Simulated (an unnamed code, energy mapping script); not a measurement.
**Spin model of BaMnO2 in a distorted infinite layer structure from collinear orders (plane buckled by 20°)**

Wanted: the magnetic order of BaMnO2 in a distorted infinite layer structure, its couplings and an estimate of its ordering temperature, by PBEsol+U (3.8 eV).

Main program and level: unnamed code; PBEsol with U = 3.8 eV on Mn d, ortho-atomic projectors; plane waves, U on orthogonalised atomic orbitals unless named otherwise, collinear spin, no spin–orbit coupling.

### Step 1. Starting point

Symmetry: P-4m2, No. 115, tetragonal system. Conventional cell: a = 3.872 Å, b = 3.872 Å, c = 3.714 Å, α = 90.00°, β = 90.00°, γ = 90.00°. Ba has 4 O at 2.25 Å nearest. Nearest to Mn lie 4 O at 2.06 Å. Nearest to O lie 2 Mn at 2.06 Å and 2 Ba at 2.25 Å. infinite layer prototype, lattice guessed from radii. Farther neighbours and most contacts between anions are not listed.

Coordinates:

```cif
data_structure
_symmetry_space_group_name_H-M 'P 1'
_symmetry_Int_Tables_number 1
_cell_length_a 3.8721
_cell_length_b 3.8721
_cell_length_c 3.7145
_cell_angle_alpha 90.000
_cell_angle_beta 90.000
_cell_angle_gamma 90.000
_cell_volume 55.69
loop_
_atom_site_label
_atom_site_type_symbol
_atom_site_fract_x
_atom_site_fract_y
_atom_site_fract_z
_atom_site_occupancy
Ba1 Ba 0.50000 0.50000 0.50000 1
Mn2 Mn 0.00000 0.00000 0.00000 1
O3 O 0.50000 0.00000 0.18971 1
O4 O 0.00000 0.50000 0.81029 1
```

This cell was built for the study (infinite layer prototype, lattice guessed from radii), not taken from an experiment; the compound need not form in this structure.

The parent cell was relaxed beforehand in the unnamed code under PBEsol with U = 3.6 eV on Mn d, ortho-atomic projectors, from parallel moments.

This cell differs from the relaxed one by: plane buckled by 20°. The bonds from the magnetic cation to the anions keep their length, so the cell shrinks in the plane.

A Hubbard U penalises fractional filling of the shell. It raises the cost of virtual hops to the neighbours, so couplings that rest on such hops usually weaken.

### Step 2. Seed run in the crystal's own cell

A corrected shell can settle in several orbital fillings. One parallel run, with an occupation width a fifth wider than the orders use, therefore is to supply the occupation matrices. All orders start from them.

Input file input.yaml:

```yaml
crystal:
  lattice:
    - [3.8721256867, 0.0, 0.0]
    - [0.0, 3.8721256867, 0.0]
    - [0.0, 0.0, 3.714479782]
  atoms:
    - { symbol: Ba, position: [0.5, 0.5, 0.5] }
    - { symbol: Mn, position: [0.0, 0.0, 0.0], spin: 4.5 }
    - { symbol: O, position: [0.5, 0.0, 0.189708731] }
    - { symbol: O, position: [0.0, 0.5, 0.810291269] }
magnetization:
  spin_polarized: true
kpoints:
  mp_grid: { grid: [9, 9, 10] }
hamiltonian:
  xc: pbesol
  hubbard:
    sites: [{ species: Mn, l: d, u_eff: 3.8 }]
    projectors: ortho-atomic
scf:
  occupations: { method: fermi_dirac, width: 0.06 }
output:
  eigenvalues: true
```

Run with:

```console
$ dft run input.yaml --threads 4 --pin off --max-ram 8192MiB --backend cpu --events-out ev --progress --plain --runs-dir out
```

Numbers of over 12 decimals in the logs are rounded to 6 here.

Output:

```text
Engine: dft, aarch64-unknown-linux-gnu
Pseudopotentials: kind: paw
Pseudopotential: Ba, paw, valence charge 10, recommended cutoff 420 eV (normal), Ba.paw
Pseudopotential: Mn, paw, valence charge 15, recommended cutoff 420 eV (normal), Mn.paw
Pseudopotential: O, paw, valence charge 6, recommended cutoff 420 eV (normal), O.paw
Functional definition: PBEsol
  exchange = pbesol_x
  correlation = pbesol_c
Crystal: 4 atoms, lattice volume = 55.693 Å³
Basis set: ecut = 420 eV, 1085 PW (Γ)
Bands: 25, of which v1, the nominal top of the filled ones, is band 19 counted from 1 (18 counted from 0)
Symmetry: 8 space group operations
Space group: P-4m2 (ITA 115), of the structure as read, at distance tolerance 3.8e-5 Å
Magnetic group: BNS 115.283 (UNI 943), of the structure as read, at distance tolerance 3.8e-5 Å
k-points: 90 of 810 (time reversal used)
Non-local potential: Ba, projectors of the file, l = 0: 3, l = 1: 2, l = 2: 2, l = 3: 2
Non-local potential: Mn, projectors of the file, l = 0: 3, l = 1: 2, l = 2: 3, l = 3: 1
Non-local potential: O, projectors of the file, l = 0: 2, l = 1: 2, l = 2: 1
PAW form: soft (Blöchl's): semilocal exchange-correlation on the pseudo side does not see the compensation charge
PAW frozen core: Ba, regenerated for the run's functional, and the local potential with it (the file was generated under x = pbe(κ = 0.804, μ = 0.219515), c = pbe(β = 0.066725))
PAW frozen core: Mn, regenerated for the run's functional, and the local potential with it (the file was generated under x = pbe(κ = 0.804, μ = 0.219515), c = pbe(β = 0.066725))
PAW frozen core: O, regenerated for the run's functional, and the local potential with it (the file was generated under x = pbe(κ = 0.804, μ = 0.219515), c = pbe(β = 0.066725))
PAW one-centre angular grid: Ba, 194 points (default); XC on 64 Gauss nodes
PAW one-centre angular grid: Mn, 590 points (default); XC on 64 Gauss nodes
PAW one-centre angular grid: O, 110 points (default); XC on 64 Gauss nodes
Initial density: superposition of atomic densities (chi_scale 0.1, normalization cell, long waves kept (reshape's long-wave potential 0.00 eV rms))
Starting moments: Σ|m| = 4.5 μB on 1 of 4 sites
Initial wavefunctions: pseudopotential atomic-orbital guess
Functional: x = pbesol(κ = 0.804, μ = 0.123457), c = pbesol(β = 0.046)
SCF iter   1: F=—  HF=-10853.569895 eV  |F-HF|=—  |Δ(HF+E_count)|=         —  Δρ=5.55e-2 (↑5.55e-2 ↓4.67e-2)  dr2=4.30e0  dr2_m=1.89e-1  M=5.000 μB ∫|m|=5.000 μB  β_m=1.00  ethr=3.10e-3  ⟨swp⟩=9.4  Hψ=25159  notcnv=0
preconditioner: auto → Resta (q_TF=auto, 2.549 Å⁻¹)  ε∞=5.9  [insulator: Δε(μ)=0.485 eV  Ē_g=11.690 eV  σ=0.060 eV  W_gap=0.91  n_scr=18 (ndim 8)  ℏωp=25.9 eV  f_vac=0.000  D(μ)=0.00/eV (n_scr^D=0)  ε∞_Penn≈5.9]
[...]
SCF iter   9: F=—  HF=-10852.823811 eV  |F-HF|=—  |Δ(HF+E_count)|=   3.01e-3  Δρ=2.20e-4 (↑2.20e-4 ↓9.78e-5)  dr2=2.68e-5  dr2_m=7.30e-6  M=5.000 μB ∫|m|=5.005 μB  β_m=0.62  ethr=3.32e-7  ⟨swp⟩=2.1  Hψ=7788  notcnv=0  defer=248
SCF iter  10: F=—  HF=-10852.823812 eV  |F-HF|=—  |Δ(HF+E_count)|=   9.38e-7  Δρ=7.31e-5 (↑4.97e-5 ↓7.31e-5)  dr2=5.90e-6  dr2_m=1.13e-6  M=5.000 μB ∫|m|=5.005 μB  β_m=0.77  ethr=7.25e-8  ⟨swp⟩=2.0  Hψ=7618  notcnv=0  defer=248
SCF iter  11: F=—  HF=-10852.823816 eV  |F-HF|=—  |Δ(HF+E_count)|=   4.18e-6  Δρ=3.41e-5 (↑3.41e-5 ↓2.99e-5)  dr2=2.01e-6  dr2_m=1.42e-7  M=5.000 μB ∫|m|=5.005 μB  β_m=0.89  ethr=1.60e-8  ⟨swp⟩=2.2  Hψ=6342  notcnv=0  defer=248
SCF iter  12: F=—  HF=-10852.823816 eV  |F-HF|=—  |Δ(HF+E_count)|=   5.86e-7  Δρ=1.75e-5 (↑1.75e-5 ↓1.11e-5)  dr2=3.33e-7  dr2_m=1.94e-8  M=5.000 μB ∫|m|=5.005 μB  β_m=0.78  ethr=5.43e-9  ⟨swp⟩=2.1  Hψ=6557  notcnv=0  defer=248
SCF iter  13: F=-10852.823816 eV  HF=-10852.823816 eV  |F-HF|=1.00e-8  |Δ(HF+E_count)|=   3.25e-8  Δρ=5.84e-6 (↑5.84e-6 ↓2.54e-6)  dr2=2.56e-8  dr2_m=4.68e-9  M=5.000 μB ∫|m|=5.005 μB  ethr=2.70e-10  ⟨swp⟩=8.4  Hψ=20936  notcnv=0
SCF 1 converged in 13 iterations: F = -10852.823816 eV  dr2 = 2.56e-8
[...]
SCF converged after 13 iterations
Magnetization: 5.0000 μB (21.0000 up, 16.0000 down)
Absolute magnetization: 5.0056 μB (∫|ρ↑−ρ↓|, with the PAW one-centre terms)
Spin contamination: 0.0126 ħ² per cell (⟨S²⟩ above its minimum at these occupations)
Per-site moments (μB) at R_I (Å): [(0.018288, 0.929431), (3.982281, 0.849880), (0.078225, 0.849880), (0.078225, 0.849880)]
Free energy (F): -10852.823816 eV
Harris-Foulkes:  -10852.823816 eV  (|F-HF|=1.00e-8)
Internal energy: -10852.823805 eV  (E = F + TS)
E sigma→0 (E₀):  -10852.823811 eV
Entropy (-TS):   -0.000011 eV (-0.003 meV/atom)
Fermi energy:    12.649508 eV
--- Per-component energies (eV) ---
  E_band       = -236.081424
  E_kinetic    = 834.369967
  E_local      = -3166.042379  (includes V_loc(G=0)·N_el)
  E_nonlocal   = 412.367313
  E_hartree    = 1290.248762
  E_xc         = -429.190087
  E_vxc        = -472.699538  (∫ρ·V_xc dr)
  E_hubbard    = 0.745165  (on-site DFT+U / exact-exchange correction)
  E_vhub       = -8.587655  (the Hubbard potential's part of the band-sum identity)
  E_paw        = -6723.230240  (= ΣΔE_a)
  E_vpaw       = -415.985421  (= ΣTr[D̂ρ^β])
  E_aug_tail   = 0.004905  (compensation charges beyond the density's cutoff)
  E_ewald      = -3072.488871
  E_core_change = 0.391659  (= ΣΔE_core)
  E_smearing   = -0.000011  (= −TS)
  E_closure    = -0.000000  (closes the sum)
  Σ components = -10852.823816   (vs F -10852.823816, Δ=0.00e0)
--- Band table (eV; the first three rows and the last of 180) ---
  k-point 0 ↑: bands = [... 15 lower, 9.4569, 10.1050, 10.1050, 10.6901, 10.6901, 10.9302, 13.0351, 16.7141, ... 2 higher]
  k-point 1 ↑: bands = [... 15 lower, 9.3924, 9.9078, 9.9078, 10.8063, 10.8063, 10.9343, 13.2136, 16.6667, ... 2 higher]
  k-point 2 ↑: bands = [... 15 lower, 9.2376, 9.5135, 9.5135, 10.8914, 10.9923, 10.9923, 13.6948, 16.8479, ... 2 higher]
  k-point 89 ↓: bands = [... 15 lower, 11.0164, 14.0431, 15.2441, 15.2648, 15.7911, 16.1811, 18.2390, 18.2578, ... 2 higher]
Occupation matrices written to <dir>
```

Run time: 9.6 s. Hardware: 4 threads of Arm Neoverse V2, shared host; peak memory 0.57 GiB; 35 s of CPU time.

This step gave:

| Property | Result |
| --- | --- |
| final state | ferromagnetic |
| electrons in the corrected shells | 5.304 e |
| largest moment | 3.982 μB |

### Step 3. Parallel start in cell A (8 atoms)

Each cell gets its own parallel run on the same mesh, so that most of the mesh error cancels in the differences.

Input file input.yaml:

```yaml
crystal:
  lattice:
    - [3.8721256867, 0.0, 0.0]
    - [0.0, 3.8721256867, 3.714479782]
    - [0.0, -3.8721256867, 3.714479782]
  atoms:
    - { symbol: Ba, position: [0.5, 0.5, 0.0] }
    - { symbol: Ba, position: [0.5, 0.0, 0.5] }
    - { symbol: Mn, position: [0.0, 0.0, 0.0], spin: 4.5 }
    - { symbol: Mn, position: [0.0, 0.5, 0.5], spin: 4.5 }
    - { symbol: O, position: [0.5, 0.094854366, 0.094854366] }
    - { symbol: O, position: [0.5, 0.594854366, 0.594854366] }
    - { symbol: O, position: [0.0, 0.655145634, 0.155145634] }
    - { symbol: O, position: [0.0, 0.155145634, 0.655145634] }
magnetization:
  spin_polarized: true
kpoints:
  mp_grid: { grid: [9, 7, 7] }
hamiltonian:
  xc: pbesol
  hubbard:
    sites:
      - { species: Mn, l: d, u_eff: 3.8 }
      - { site: 2, l: d, u_eff: 3.8, starting_ns: [{ spin: up, occupation_matrix: mn2_major }, { spin: down, occupation_matrix: mn2_minor }] }
      - { site: 3, l: d, u_eff: 3.8, starting_ns: [{ spin: up, occupation_matrix: mn2_major }, { spin: down, occupation_matrix: mn2_minor }] }
    projectors: ortho-atomic
    occupation_matrices:
      mn2_major:
        matrix:
          - [0.978, 0.0, 0.0, 0.0, 0.0]
          - [0.0, 0.992, 0.0, 0.0, 0.0]
          - [0.0, 0.0, 0.992, 0.0, 0.0]
          - [0.0, 0.0, 0.0, 0.98, 0.0]
          - [0.0, 0.0, 0.0, 0.0, 0.998]
      mn2_minor:
        matrix:
          - [0.043, 0.0, 0.0, 0.0, 0.0]
          - [0.0, 0.059, 0.0, 0.0, 0.0]
          - [0.0, 0.0, 0.059, 0.0, 0.0]
          - [0.0, 0.0, 0.0, 0.137, 0.0]
          - [0.0, 0.0, 0.0, 0.0, 0.066]
scf:
  occupations: { method: fermi_dirac, width: 0.05 }
output:
  eigenvalues: true
```

Output:

```text
[...]
Crystal: 8 atoms, lattice volume = 111.385 Å³
Basis set: ecut = 420 eV, 2165 PW (Γ)
Bands: 50, of which v1, the nominal top of the filled ones, is band 37 counted from 1 (36 counted from 0)
Symmetry: 8 space group operations
[...]
k-points: 80 of 441 (time reversal used)
[...]
Starting moments: Σ|m| = 9 μB on 2 of 8 sites
[...]
SCF iter   1: F=—  HF=-21707.237341 eV  |F-HF|=—  |Δ(HF+E_count)|=         —  Δρ=5.57e-2 (↑5.57e-2 ↓4.77e-2)  dr2=8.83e0  dr2_m=3.65e-1  M=10.000 μB ∫|m|=10.000 μB  β_m=1.00  ethr=3.10e-3  ⟨swp⟩=9.0  Hψ=35740  notcnv=0  defer=26
[...]
SCF iter  14: F=-21705.647842 eV  HF=-21705.647842 eV  |F-HF|=1.29e-9  |Δ(HF+E_count)|=   1.15e-8  Δρ=1.22e-6 (↑1.22e-6 ↓5.14e-7)  dr2=2.90e-9  dr2_m=2.97e-10  M=10.000 μB ∫|m|=10.011 μB  ethr=8.39e-11  ⟨swp⟩=1.9  Hψ=21476  notcnv=0
SCF 1 converged in 14 iterations: F = -21705.647842 eV  dr2 = 2.90e-9
[...]
SCF converged after 14 iterations
an eigenvalue changed by more than its tolerance at an iteration that met the thresholds in force, so the SCF went on 1 time: the last check found none over its tolerance
Magnetization: 10.0000 μB (42.0000 up, 32.0000 down)
Absolute magnetization: 10.0113 μB (∫|ρ↑−ρ↓|, with the PAW one-centre terms)
[...]
Per-site moments (μB) at R_I (Å): [(0.018288, 0.929431), (0.018288, 0.929431), (3.982278, 0.849880), (3.982278, 0.849880), (0.078223, 0.849880), (0.078223, 0.849880), (0.078223, 0.849880), (0.078223, 0.849880)]
Free energy (F): -21705.647842 eV
[...]
Internal energy: -21705.647837 eV  (E = F + TS)
E sigma→0 (E₀):  -21705.647840 eV
Entropy (-TS):   -0.000004 eV (-0.001 meV/atom)
Fermi energy:    12.631705 eV
[...]
--- Specified on-site occupations, and those of the state reported ---
  electrons in the specified blocks: 10.6080 specified, 10.6085 found
  site 3 (l=d) ↑: largest change of an orbital's occupation 0.0005; electrons 4.9400 specified, 4.9395 found; spectral distance 0.0006
[...]
site 2 (l=d) ↓: largest change of an orbital's occupation 0.0005; electrons 0.3640 specified, 0.3647 found; spectral distance 0.0007
[...]
--- Band table (eV; the first three rows and the last of 160) ---
  k-point 0 ↑: bands = [... 33 lower, 10.1039, 10.1050, 10.1050, 10.6838, 10.6902, 10.6902, 10.6929, 10.9303, ... 9 higher]
  k-point 1 ↑: bands = [... 33 lower, 9.8594, 9.9774, 9.9873, 10.6204, 10.7609, 10.7625, 10.7707, 11.1103, ... 9 higher]
  k-point 2 ↑: bands = [... 33 lower, 9.6147, 9.7396, 9.7650, 10.5307, 10.7871, 10.8674, 10.8687, 11.3333, ... 9 higher]
  k-point 79 ↓: bands = [... 33 lower, 15.3298, 15.3302, 15.4012, 15.4366, 15.6762, 16.0777, 16.1706, 16.2883, ... 9 higher]
Occupation matrices written to <dir>
```

It took 38 s on 4 threads; peak memory 0.95 GiB; 2.4 min of CPU time.

Spin moment in the sphere by atom:

```csv
atom,spin moment in the sphere (μB)
Ba1,0.02
Ba2,0.02
Mn3,3.98
Mn4,3.98
O5,0.08
O6,0.08
O7,0.08
O8,0.08
```

The run ends ferromagnetic.

### Step 4. Run 2 (compensated +−; cell A, 8 atoms)

This order reverses 2 of the 2 neighbours at 3.71 Å, 2 of the 4 neighbours at 3.87 Å and 4 of the 8 neighbours at 5.37 Å, counted for an average magnetic atom.

Edit input.yaml of step 3 so:

```diff
@@ -9,3 +9,3 @@
     - { symbol: Mn, position: [0.0, 0.0, 0.0], spin: 4.5 }
-    - { symbol: Mn, position: [0.0, 0.5, 0.5], spin: 4.5 }
+    - { symbol: Mn, position: [0.0, 0.5, 0.5], spin: -4.5 }
     - { symbol: O, position: [0.5, 0.094854366, 0.094854366] }
@@ -24,3 +24,3 @@
       - { site: 2, l: d, u_eff: 3.8, starting_ns: [{ spin: up, occupation_matrix: mn2_major }, { spin: down, occupation_matrix: mn2_minor }] }
-      - { site: 3, l: d, u_eff: 3.8, starting_ns: [{ spin: up, occupation_matrix: mn2_major }, { spin: down, occupation_matrix: mn2_minor }] }
+      - { site: 3, l: d, u_eff: 3.8, starting_ns: [{ spin: up, occupation_matrix: mn2_minor }, { spin: down, occupation_matrix: mn2_major }] }
     projectors: ortho-atomic
```

Output:

```text
[...]
Crystal: 8 atoms, lattice volume = 111.385 Å³
Basis set: ecut = 420 eV, 2165 PW (Γ)
Bands: 50, of which v1, the nominal top of the filled ones, is band 37 counted from 1 (36 counted from 0)
Symmetry: 4 space group operations
[...]
k-points: 80 of 441 (time reversal used)
[...]
Starting moments: Σ|m| = 9 μB on 2 of 8 sites
Starting magnetic order: antiferromagnet; a translation exchanges its spin sublattices: spin-degenerate at every k-point
[...]
SCF iter   1: F=—  HF=-21707.436606 eV  |F-HF|=—  |Δ(HF+E_count)|=         —  Δρ=5.20e-2 (↑5.20e-2 ↓5.20e-2)  dr2=9.22e0  dr2_m=2.60e-1  M=0.000 μB ∫|m|=9.392 μB  β_m=1.00  ethr=3.10e-3  ⟨swp⟩=6.8  Hψ=17015  notcnv=0  defer=34
[...]
SCF iter  14: F=-21705.780646 eV  HF=-21705.780646 eV  |F-HF|=2.62e-9  |Δ(HF+E_count)|=   1.37e-8  Δρ=1.24e-6 (↑1.24e-6 ↓1.24e-6)  dr2=3.99e-9  dr2_m=4.72e-10  M=0.000 μB ∫|m|=9.634 μB  ethr=8.68e-11  ⟨swp⟩=1.6  Hψ=10521  notcnv=0
SCF 1 converged in 14 iterations: F = -21705.780646 eV  dr2 = 3.99e-9
[...]
SCF converged after 14 iterations
[...]
Magnetization: 0.0000 μB (37.0000 up, 37.0000 down)
Absolute magnetization: 9.6412 μB (∫|ρ↑−ρ↓|, with the PAW one-centre terms)
[...]
Per-site moments (μB) at R_I (Å): [(-1.2281815607787295e-17, 0.929431), (1.2907081432816128e-17, 0.929431), (3.948809, 0.849880), (-3.948809, 0.849880), (0.053473, 0.849880), (-0.053473, 0.849880), (9.981587128188405e-17, 0.849880), (6.898237645928002e-17, 0.849880)]
Free energy (F): -21705.780646 eV
[...]
Internal energy: -21705.780646 eV  (E = F + TS)
E sigma→0 (E₀):  -21705.780646 eV
Entropy (-TS):   -0.000000 eV (-0.000 meV/atom)
Fermi energy:    12.472228 eV
[...]
--- Specified on-site occupations, and those of the state reported ---
  electrons in the specified blocks: 10.6080 specified, 10.6461 found
[...]
--- Band table (eV; the first three rows and the last of 160) ---
  k-point 0 ↑: bands = [... 33 lower, 10.6377, 10.6783, 10.7251, 11.3140, 12.9600, 15.5349, 15.6194, 15.7396, ... 9 higher]
  k-point 1 ↑: bands = [... 33 lower, 10.5619, 10.7021, 10.8015, 11.3913, 13.1584, 15.4969, 15.6079, 15.6864, ... 9 higher]
  k-point 2 ↑: bands = [... 33 lower, 10.4275, 10.7141, 10.7840, 11.4849, 13.6408, 15.3231, 15.5817, 15.6115, ... 9 higher]
  k-point 79 ↓: bands = [... 33 lower, 10.6242, 10.8236, 10.9189, 11.5912, 14.7821, 15.3444, 15.3992, 15.5337, ... 9 higher]
Occupation matrices written to <dir>
```

Elapsed: 19 s, on 4 threads; peak memory 0.89 GiB; 73 s of CPU time.

Spin moment in the sphere by atom:

```csv
atom,spin moment in the sphere (μB)
Ba1,0.00
Ba2,0.00
Mn3,3.95
Mn4,-3.95
O5,0.05
O6,-0.05
O7,0.00
O8,0.00
```

The run ends antiferromagnetic, 66.40 meV a magnetic atom below the parallel order of its cell.

### Step 5. Order 3: parallel, cell B of 8 atoms

The parallel order again, as the reference for this cell.

This run holds the same structure in another cell (a 3.872 → 3.714 Å, b 5.366 → 3.872 Å, c 5.366 → 7.744 Å, α 92.4 → 90.0°).

Input file input.yaml:

```yaml
crystal:
  lattice:
    - [0.0, 0.0, 3.714479782]
    - [3.8721256867, 0.0, 0.0]
    - [0.0, 7.7442513734, 0.0]
  atoms:
    - { symbol: Ba, position: [0.5, 0.5, 0.25] }
    - { symbol: Ba, position: [0.5, 0.5, 0.75] }
    - { symbol: Mn, position: [0.0, 0.0, 0.0], spin: 4.5 }
    - { symbol: Mn, position: [0.0, 0.0, 0.5], spin: 4.5 }
    - { symbol: O, position: [0.189708731, 0.5, 0.0] }
    - { symbol: O, position: [0.189708731, 0.5, 0.5] }
    - { symbol: O, position: [0.810291269, 0.0, 0.25] }
    - { symbol: O, position: [0.810291269, 0.0, 0.75] }
magnetization:
  spin_polarized: true
kpoints:
  mp_grid: { grid: [10, 9, 5] }
hamiltonian:
  xc: pbesol
  hubbard:
    sites:
      - { species: Mn, l: d, u_eff: 3.8 }
      - { site: 2, l: d, u_eff: 3.8, starting_ns: [{ spin: up, occupation_matrix: mn2_major }, { spin: down, occupation_matrix: mn2_minor }] }
      - { site: 3, l: d, u_eff: 3.8, starting_ns: [{ spin: up, occupation_matrix: mn2_major }, { spin: down, occupation_matrix: mn2_minor }] }
    projectors: ortho-atomic
    occupation_matrices:
      mn2_major:
        matrix:
          - [0.978, 0.0, 0.0, 0.0, 0.0]
          - [0.0, 0.992, 0.0, 0.0, 0.0]
          - [0.0, 0.0, 0.992, 0.0, 0.0]
          - [0.0, 0.0, 0.0, 0.98, 0.0]
          - [0.0, 0.0, 0.0, 0.0, 0.998]
      mn2_minor:
        matrix:
          - [0.043, 0.0, 0.0, 0.0, 0.0]
          - [0.0, 0.059, 0.0, 0.0, 0.0]
          - [0.0, 0.0, 0.059, 0.0, 0.0]
          - [0.0, 0.0, 0.0, 0.137, 0.0]
          - [0.0, 0.0, 0.0, 0.0, 0.066]
scf:
  occupations: { method: fermi_dirac, width: 0.05 }
output:
  eigenvalues: true
```

Output:

```text
[...]
Crystal: 8 atoms, lattice volume = 111.385 Å³
Basis set: ecut = 420 eV, 2177 PW (Γ)
Bands: 50, of which v1, the nominal top of the filled ones, is band 37 counted from 1 (36 counted from 0)
Symmetry: 8 space group operations
[...]
k-points: 90 of 450 (time reversal used)
[...]
Starting moments: Σ|m| = 9 μB on 2 of 8 sites
[...]
k-point 1 ↑: bands = [... 33 lower, 9.5882, 9.7559, 10.0503, 10.2388, 10.5015, 10.7125, 10.8957, 11.2255, ... 9 higher]
  k-point 2 ↑: bands = [... 33 lower, 9.2936, 9.7305, 9.9072, 10.2280, 10.2927, 10.7708, 10.8408, 11.5703, ... 9 higher]
  k-point 89 ↓: bands = [... 33 lower, 14.7506, 15.3556, 15.4123, 15.4206, 15.5700, 15.8643, 15.9440, 16.1838, ... 9 higher]
Occupation matrices written to <dir>
[key lines of the parts left out:]
SCF converged after 14 iterations
Magnetization: 10.0000 μB (42.0000 up, 32.0000 down)
Free energy (F): -21705.647669 eV
Fermi energy:    12.631950 eV
```

It took 42 s on 4 threads; peak memory 1 GiB.

The run ends ferromagnetic. For each magnetic atom its energy differs from the parallel run of the first cell by 0.09 meV, an error that one common reference would have brought in.

(Continued in part 2 of 2.)

[Logs and program files are shortened in this print: banners, set-up blocks, solver, clock and traceback lines can be left out without a mark of their own.]

[Logs are printed without paths, hosts, clocks, repeated set-up lines and the standing remarks that a program may print on its own settings, such as how far it seeks lower states.]

[Hosts, paths, dates, database ids (printed as entryN), source tags and the programs' standing remarks are cut or masked in the printed files.]

[Where a cell is said to come from a database of computed structures, the database is the Materials Project.]
